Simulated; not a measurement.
## ZnCd2SeS2: from a guess to a relaxed structure

The calculation used an electronic-structure code, DFT PBE, scalar-relativistic, plane waves, PAW. Cutoff 420 eV, Gaussian smearing, Γ-centred meshes. Cell and atoms relax first on a coarse mesh, the cell is then made exact in the group found at 0.06 to 0.08 Å, and last on a converged mesh; the steps can't lower the symmetry of their start. No spin polarisation.

The guess for ZnCd2SeS2 was proposed by analogy with related compounds (I-4m2, No. 119). Its size is a guess.

```cif
data_structure
_symmetry_space_group_name_H-M 'I-4m2'
_symmetry_Int_Tables_number 119
_cell_length_a 3.9560
_cell_length_b 3.9560
_cell_length_c 16.7850
_cell_angle_alpha 90.000
_cell_angle_beta 90.000
_cell_angle_gamma 90.000
_cell_volume 262.68
loop_
_atom_site_label
_atom_site_type_symbol
_atom_site_symmetry_multiplicity
_atom_site_Wyckoff_symbol
_atom_site_fract_x
_atom_site_fract_y
_atom_site_fract_z
_atom_site_occupancy
Zn1 Zn 2 a 0.00000 0.00000 0.00000 1
Cd1 Cd 4 e 0.00000 0.00000 0.33333 1
Se1 Se 2 d 0.50000 0.00000 0.25000 1
S1 S 4 f 0.00000 0.50000 0.08333 1
```

Energies over the elements count from the elements' standard structures at the same level, with no fitted energy shifts.

Q: Describe the relaxed structure.

A: The symmetry stays I-4m2 (No. 119). The volume per atom grows by 14.5 %, from 21.9 to 25.1 Å³. The shortest distance goes from 2.42 Å (Cd–S, Cd–Se and Zn–S) to 2.40 Å (Zn–S). Conventional cell: a = 4.120 Å, c = 17.717 Å. Zn is surrounded by 4 S at 2.40 Å; Cd has 2 S at 2.56 Å and 2 Se at 2.65 Å; Se has 4 Cd at 2.65 Å; around S lie 2 Zn at 2.40 Å and 2 Cd at 2.56 Å.

```cif
data_structure
_symmetry_space_group_name_H-M 'I-4m2'
_symmetry_Int_Tables_number 119
_cell_length_a 4.1199
_cell_length_b 4.1199
_cell_length_c 17.7170
_cell_angle_alpha 90.000
_cell_angle_beta 90.000
_cell_angle_gamma 90.000
_cell_volume 300.72
loop_
_atom_site_label
_atom_site_type_symbol
_atom_site_symmetry_multiplicity
_atom_site_Wyckoff_symbol
_atom_site_fract_x
_atom_site_fract_y
_atom_site_fract_z
_atom_site_occupancy
Zn1 Zn 2 a 0.00000 0.00000 0.00000 1
Cd1 Cd 4 e 0.00000 0.00000 0.34401 1
Se1 Se 2 d 0.50000 0.00000 0.25000 1
S1 S 4 f 0.00000 0.50000 0.06987 1
```

Q: Give its energy and gap.

A:

- Formation energy: −0.676 eV/atom
- Gap on the 10×10×10 mesh of the 6-atom cell: 0.94 eV

Whether it is stable depends on the other phases of the system, which aren't compared here.

The last run used Gaussian smearing of 0.02 eV. Kohn–Sham gaps at this level usually fall short of measured ones. The reference forms of S and Se are held partly by dispersion forces, which this level lacks. A structure relaxed within its symmetry needn't be a true minimum.

Timing: of two of the runs behind this (PBE cell relaxation; inputs of 6 atoms), the shorter needed 25 s of wall time and the longer 3.4 min, on one thread of Intel Xeon Platinum 8488C (Sapphire Rapids). Launch command: `dft run input.yaml --threads 1 --pin off --max-ram 2560MiB --backend cpu --events-out ev --progress --plain --runs-dir out`. The hosts were shared with other jobs. The program was a development build.
